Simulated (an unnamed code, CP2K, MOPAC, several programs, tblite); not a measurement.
## Many methods on one cell: Hg4S3O (ordering on zincblende)

Hg4S3O, ordered on the zincblende lattice (P-43m) with 8 atoms a cell, relaxed with r2SCAN in the unnamed code, was computed with several methods. It is cubic, P-43m (No. 215); conventional cell a = 5.746 Å, 23.71 Å³ an atom. O is surrounded by 4 Hg at 2.30 Å; Hg is surrounded by 1 O at 2.30 Å and 3 S at 2.56 Å; S is surrounded by 4 Hg at 2.56 Å. Spin-unpolarised throughout. Whether this structure exists isn't addressed.

Space group P-43m (No. 215). a = 5.746 Å, b = 5.746 Å, c = 5.746 Å, α = 90.00°, β = 90.00°, γ = 90.00°

| atom | site | symmetry | x | y | z |
| --- | --- | --- | --- | --- | --- |
| O | 1a | -43m | 0.0000 | 0.0000 | 0.0000 |
| Hg | 4e | .3m | 0.7689 | 0.7689 | 0.7689 |
| S | 3c | -42.m | 0.5000 | 0.5000 | 0.0000 |

Gaps and times are for a single point on this cell; volume and bulk modulus come from each method's own relaxation or energy curve at fixed shape, which is too stiff where a cell has free coordinates or axes. Times are rough, from shared hosts (Arm Neoverse V2), and each method has its own mesh and cell size. A double dagger marks a value from a curve with shape and coordinates held. PM6 (MOPAC), PM7 (MOPAC), GFN1-xTB (tblite), GFN2-xTB (tblite) treat a cluster of cells at its zone centre, which samples few k points: where these miss a band edge, the gap comes out too large for that reason alone. Gaps from k meshes are read at a limited set of points (mesh, symmetry points, PBE's band edges), so each method's own least gap may be somewhat smaller. xTB and the PM methods were fitted mostly to molecules, and can miss a solid's gap by electronvolts. Minimal bases can be far off for gaps. d marks a direct gap, i an indirect one (no mark: not told apart), a dash a value that wasn't computed or didn't pass its checks.

```tsv
method	kind	gap (eV)	own volume (Å³/atom)	bulk modulus (GPa)	atoms computed	processor time
GFN1-xTB (tblite)	tight binding	0	22.14‡	47‡	64	–
light PBE (260 eV, its own mesh)	light plane-wave	0	–	–	8	3.1 s
GFN2-xTB (tblite)	tight binding	0	–	–	64	–
PM6 (MOPAC)	semi-empirical	5.52	–	–	64	–
PM7 (MOPAC)	semi-empirical	4.50	–	–	64	–
PBE	semilocal	0	24.55	56‡	8	12 s
PBE/SZV (CP2K)	small basis	0	24.66‡	74‡	8	–
r2SCAN	semilocal	0	23.71	66‡	8	26 s
PBE/DZVP (CP2K)	small basis	0	24.86‡	54‡	8	–
```

Volumes against r2SCAN's: PBE +3.6 %.

With PBE and r2SCAN the bands overlap or touch, or nearly. Semilocal functionals can close a real gap, so this doesn't show a metal; small gaps of other methods may in turn close between the points read or with spin-orbit coupling, and the solid may be a semimetal.

Spin-orbit coupling is left out; in compounds of Pb, Bi, Tl or Hg it can lower a gap by up to about 1 eV, split its edges or invert the bands.
